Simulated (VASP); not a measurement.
# Settings for H₂O₂: atomisation energy

H₂O₂, molecule in box, 4 atoms in the cell. PBE; PAW potentials O, H (PBE set). VASP 6.6.1.

Wanted: atomisation energy within 0.03 eV.

Starting geometry: molecule relaxed first with the same functional.

The series start from Cutoff ENCUT (eV): 525; box of the atom (Å): 12; SIGMA of the atom: 0.002; ALGO of the atom: All; vacuum between images (Å): 10; PREC: Accurate; LASPH: .TRUE.; LREAL: .FALSE.. Each series keeps the choices made before it, and each single choice may use up half of a tolerance. Times cover all steps of a run.

## Cutoff ENCUT (eV)

| Cutoff ENCUT (eV) | Atomisation energy (eV) | Time (s) |
|---|---|---|
| 320 | 12.305 | 98 |
| 400 | 12.177 | 170 |
| 460 | 12.139 | 204 |
| 525 | 12.136 | 178 |
| 600 | 12.142 | 224 |
| 725 | 12.150 | 256 |
| 925 (reference) | 12.150 | 812 |

Chosen: 460, the loosest value from which every tighter one stays within half of the tolerance.

## Box of the atom (Å)

| Box of the atom (Å) | Atomisation energy (eV) | Time (s) |
|---|---|---|
| 6 | 12.123 | 75 |
| 8 | 12.139 | 85 |
| 10 | 12.140 | 118 |
| 12 | 12.139 | 204 |
| 15 (reference) | 12.141 | 209 |

Chosen: 8.

## SIGMA of the atom

| SIGMA of the atom | Atomisation energy (eV) |
|---|---|
| 0.2 | 12.139 |
| 0.1 | 12.139 |
| 0.05 | 12.139 |
| 0.01 | 12.139 |
| 0.002 (reference) | 12.139 |

Chosen: 0.2.

## ALGO of the atom

| ALGO of the atom | Atomisation energy (eV) | Time (s) |
|---|---|---|
| All | 12.139 | 243 |
| Normal | 12.736 | 86 |
| Normal, gentle mixing | 12.736 | 74 |
| Damped | 12.139 | 74 |

Chosen: Damped, the fastest of those that stay within half of the tolerance.

## Vacuum between images (Å)

| Vacuum between images (Å) | Atomisation energy (eV) | Time (s) |
|---|---|---|
| 4 | no result | 82 |
| 6 | 12.148 | 64 |
| 8 | 12.141 | 47 |
| 10 | 12.139 | 74 |
| 13 (reference) | 12.140 | 114 |

Chosen: 6.

The chosen value ran slower here than the next tighter one.

## PREC

| PREC | Atomisation energy (eV) | Time (s) |
|---|---|---|
| Accurate | 12.148 | 64 |
| Normal | 12.147 | 43 |

Chosen: Normal.

## LASPH

| LASPH | Atomisation energy (eV) | Time (s) |
|---|---|---|
| .TRUE. | 12.147 | 43 |
| .FALSE. | 12.102 | 29 |

Chosen: .TRUE.; no other choice that stays within half of the tolerance saves 30 % of the time.

## LREAL

| LREAL | Atomisation energy (eV) | Time (s) |
|---|---|---|
| .FALSE. | 12.147 | 43 |
| Auto | 12.147 | 35 |

Chosen: .FALSE..

## All choices together

| Input | Atomisation energy (eV) | Time (s) |
|---|---|---|
| program defaults with spin kept, smaller boxes (naive) | 12.817 | 16 |
| chosen settings | 12.147 | 43 |
| reference settings throughout | 12.150 | 743 |

The tolerance is met.

## The input

INCAR.step1:
```
SYSTEM = HO
  PREC = Normal
  ENCUT = 460
  EDIFF = 1E-6
  ISMEAR = 0
  SIGMA = 0.2
  LREAL = .FALSE.
  LASPH = .TRUE.
  ALGO = Damped
  NELM = 300
  LWAVE = .FALSE.
  LCHARG = .FALSE.
  GGA = PE
  ISYM = 0
  ISPIN = 2
  MAGMOM = 2
  LMAXMIX = 4
  NBANDS = 9
  TIME = 0.3
```

INCAR.step2, as INCAR.step1 but for:
```
- MAGMOM = 2
- NBANDS = 9
+ MAGMOM = 1
+ NBANDS = 6
```

INCAR.step3:
```
SYSTEM = HO
  PREC = Normal
  ENCUT = 460
  EDIFF = 1E-6
  ISMEAR = 0
  SIGMA = 0.01
  LREAL = .FALSE.
  LASPH = .TRUE.
  ALGO = Normal
  NELM = 120
  LWAVE = .FALSE.
  LCHARG = .FALSE.
  GGA = PE
  ISYM = 0
  IBRION = 2
  NSW = 40
  EDIFFG = -0.01
```

KPOINTS:
```
Automatic mesh
0
Gamma
  1 1 1
  0 0 0
```

POSCAR.step1:
```
O
1.0
    8.0000000000      0.0000000000      0.0000000000
    0.0000000000      8.4000000000      0.0000000000
    0.0000000000      0.0000000000      8.8000000000
O
1
Direct
    0.5000000000      0.5000000000      0.5000000000
```

POSCAR.step2:
```
H
1.0
    8.0000000000      0.0000000000      0.0000000000
    0.0000000000      8.4000000000      0.0000000000
    0.0000000000      0.0000000000      8.8000000000
H
1
Direct
    0.5000000000      0.5000000000      0.5000000000
```

POSCAR.step3:
```
HO
1.0
    8.1100000000      0.0000000000      0.0000000000
    0.0000000000      8.1100000000      0.0000000000
    0.0000000000      0.0000000000      8.1100000000
O H
2 2
Direct
    0.4532111002      0.4353883553      0.5185625917
    0.5214476019      0.6018077548      0.5414481573
    0.5387577131      0.3700993890      0.5731224160
    0.5467888998      0.6299006110      0.4268775840
```

Commands (each step's output is kept before the next begins):
```
cat potpaw_PBE.64/O/POTCAR > POTCAR
cp INCAR.step1 INCAR
cp POSCAR.step1 POSCAR
mpirun -np 4 vasp_gam > vasp.out
cat potpaw_PBE.64/H/POTCAR > POTCAR
rm WAVECAR CHG
cp INCAR.step2 INCAR
cp POSCAR.step2 POSCAR
mpirun -np 4 vasp_gam > vasp.out
cat potpaw_PBE.64/O/POTCAR potpaw_PBE.64/H/POTCAR > POTCAR
rm WAVECAR CHG
cp INCAR.step3 INCAR
cp POSCAR.step3 POSCAR
mpirun -np 4 vasp_gam > vasp.out
```

The chosen input took VASP 6.6.1 43 s on 4 cores (Intel Xeon Platinum 8375C @ 2.90GHz (Ice Lake)), a shared host.

## An input that fails: free atom without spin

It runs to its end, but against the unchanged starting input it is off by 6.015 eV in the atomisation energy.

Changes against the starting input:
```
(step 1)
- ISPIN = 2
- MAGMOM = 2
(step 2)
- ISPIN = 2
- MAGMOM = 1
```
